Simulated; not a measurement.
Simulated. Plane-wave DFT: natural occupations of the f shells on orthogonalised atomic orbitals at the end of the run, rising, by spin; atoms or cell relaxed as the task says.

```
cell
1.0
     2.5331    4.3875    4.0714
    -5.0663    0.0000    4.0714
     2.5331   -4.3875    4.0714
Tm Yb Cu
1 2 15
Direct
  0.0040 0.0052 0.0006
  0.3333 0.3333 0.3333
  0.6667 0.6667 0.6667
  0.3292 0.9951 0.6668
  0.6613 0.3315 0.9887
  0.9876 0.6793 0.3391
  0.3273 0.6657 0.9920
  0.6736 0.0007 0.3386
  0.0044 0.3297 0.6620
  0.3333 0.8333 0.3333
  0.6667 0.1667 0.6667
  0.9930 0.5055 0.0055
  0.4961 0.9963 0.0090
  0.8436 0.3352 0.3360
  0.1667 0.6667 0.6667
  0.3463 0.3250 0.8365
  0.6706 0.6609 0.1753
  0.9975 0.0078 0.4963
```

Starting moments (μB): Tm 2; others 0.

- cell charge: 0 e
- spin: collinear
- scf start: searched state
- lower state search: off
- functional: PBE
- wave cutoff: 420 eV
- k mesh: 3, 3, 3
- k shift: 0, 0, 0 mesh steps
- gaussian smearing: 0.05 eV
- task: relax atoms

How are the f shells occupied at the end?



```tsv
shell atom	shell element	shell spin	shell occupation 1 (e)	shell occupation 2 (e)	shell occupation 3 (e)	shell occupation 4 (e)	shell occupation 5 (e)	shell occupation 6 (e)	shell occupation 7 (e)
1	Tm	up	1	1	1	1	1	1	1
1	Tm	down	0.04	0.74	0.95	0.96	0.99	0.99	0.99
2	Yb	up	0.97	0.97	0.98	0.98	0.98	0.99	0.99
2	Yb	down	0.97	0.98	0.98	0.98	0.98	0.99	0.99
3	Yb	up	0.97	0.97	0.98	0.98	0.98	0.99	0.99
3	Yb	down	0.97	0.98	0.98	0.98	0.98	0.99	0.99
```

Caveats: 4f shell without a U, which puts 4f levels too near the Fermi level; occupations loosely converged; open f or d shells may hold a state above the lowest; the supercell is small; state may not be the lowest; a known weakness of the program can leave open 4f or 5f shells on a higher state.

The PBE relaxation behind this (18 atoms in its input) took 23 min (wall time) on 8 threads of Arm Neoverse V1, with a peak memory of 6.2 GiB. The command was `dft run input.yaml --threads 8 --pin off --max-ram 14336MiB --backend cpu --events-out ev --progress --plain --runs-dir out`. The host was shared, and the program was a development build.
